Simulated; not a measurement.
The elements of this relaxed trial crystal are hidden behind letters.

```
lattice vectors (Å)
   3.7416    0.0000    0.0000
   0.0000    5.6457    0.0000
   0.0000    0.0000    7.1950
fractional positions
X 0.5000 0.0000 0.0313
X 0.0000 0.5000 0.9687
Z 0.0000 0.0000 0.3827
Z 0.5000 0.5000 0.6173
Q 0.5000 0.0000 0.6289
Q 0.0000 0.5000 0.3711
```

Theory: DFT PBE, scalar-relativistic, plane waves, PAW. Plane waves to 420 eV, an 8×6×6 mesh through Γ for the 6-atom cell and 0.10 eV Gaussian smearing; no spin polarisation.

```
Space group                              : Pmmn (No. 59)
Conventional cell                        : a = 3.742 Å, b = 5.646 Å, c = 7.195 Å
Volume per atom                          : 25.33 Å³
Density                                  : 5.76 g/cm³
Formation energy                         : −0.21 eV/atom
Gap on the 8×6×6 mesh of the 6-atom cell : 0 eV (a metal)
```

Energies are uncorrected and count from the elements' standard states at the same level.

Q: X is a p-block element of period 5, Z is a p-block element of period 4 and Q is a p-block element of period 4. Which elements are they?

A: X = In, Z = Ga, Q = Se, so the formula is InGaSe. Density times volume gives a mean mass of 5.76 × 25.33/1.6605 = 87.9 u per atom, and this set has 87.8 u. In has 1 Se at 2.90 Å, 2 Ga at 3.15 Å, 4 In at 3.42 Å and 2 In at 3.74 Å; around Ga lie 2 Se at 2.58 Å, 2 Se at 2.82 Å and 2 In at 3.15 Å; Se has 2 Ga at 2.58 Å, 2 Ga at 2.82 Å and 1 In at 2.90 Å. Swapping Ga and Se leaves the mass as it is, so only the distances can place them.

A structure relaxed within its symmetry needn't be a true minimum. Another cell of the same search, in P3m1, lies 71 meV/atom lower, so this cell isn't the stable form at this level.

Timing: 3 of the runs behind this (PBE cell relaxation; inputs of 3 to 6 atoms) needed 94 s to 9.9 min of wall time each, on one thread of Intel Xeon Platinum 8375C (Ice Lake). Launch command: `dft run input.yaml --threads 1 --pin off --max-ram 2560MiB --backend cpu --events-out ev --progress --plain --runs-dir out`. The hosts were shared, so the times are rough. The program was a development build.
